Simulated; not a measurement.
Runs of the program on BAs. It takes space group Pmmm (No. 47, orthorhombic). Conventional cell: a = 2.128 Å, b = 3.174 Å, c = 4.951 Å, α = 90.00°, β = 90.00°, γ = 90.00°. B (site symmetry mmm) has 2 B at 2.13 Å as nearest neighbours. Around As (site symmetry mmm) lie 2 As at 2.13 Å. The cell was built by a generator and needn't be a form met in nature.

| task | level | spin | cell | k mesh | cutoff (eV) | atoms under strain | points for each segment of the path | gap on the mesh (eV) | pressure (GPa) | relaxed volume (Å³/atom) |
| --- | --- | --- | --- | --- | --- | --- | --- | --- | --- | --- |
| elastic constants | LDA | off | as given | 9 × 6 × 5 | 420 | relaxed | - | none | 0.5 | - |
| relaxation of cell and atoms | RPBE+D4 | off | relaxed | 12 × 8 × 6 | 420 | - | - | none | 0.0 | 13.93 |
| relaxation of cell and atoms | revPBE+D3(BJ) | off | relaxed | 12 × 8 × 6 | 420 | - | - | none | 0.0 | 14.36 |
| relaxation of cell and atoms | revPBE+D4 | off | relaxed | 12 × 8 × 6 | 420 | - | - | none | 0.0 | (a) |
| band structure | r2SCAN | SOC, no magnetisation | as given | 9 × 6 × 5 | 500 | - | 14 | none | (b) | - |
| phonons | LDA | off | as given | 9 × 6 × 5 | 420 | - | - | none | - | - |

Alike in all rows: potentials or basis built-in PAW; smearing fermi-dirac 0.05 eV.

Problem. Fill in the values left out.

Solution. (a) 13.96; (b) 3.9.

Caveats: the PAW data sets come from PBE, with cores solved anew for the run's functional, which leaves a small shift of forces and pressure; the plane-wave basis is chosen anew once the cell has moved, so the energies of steps on either side of that aren't comparable (some runs); the volume moved by over 15 % (some runs); the elastic tensor has a negative eigenvalue, so either the cell is unstable as it stands or the mesh is too thin (some runs); some modes are imaginary (some runs).

A k mesh can miss the band edges, and rows without SOC leave out spin-orbit coupling on As.

A gap of «none» marks a metal or a gap under the smearing width.

Runs at the PBE level aren't shown here.

Wall-clock times: LDA phonon run, 7.4 s; LDA elastic-constant run (2 atoms), 12 s; r2SCAN band structure with spin-orbit coupling (2 atoms), 29 s; RPBE+D4 cell relaxation (2 atoms), 50 s; revPBE+D3(BJ) cell relaxation (2 atoms), 55 s; revPBE+D4 cell relaxation (2 atoms), 58 s. They ran on 2 threads of Arm Neoverse V1 or Arm Neoverse V2. Launch command: `dft run input.yaml --threads 2 --pin off --max-ram 5632MiB --backend cpu --events-out ev --progress --plain --runs-dir out`. This isn't a like-for-like benchmark. The hosts were shared, so the times are rough. The program was a development build.
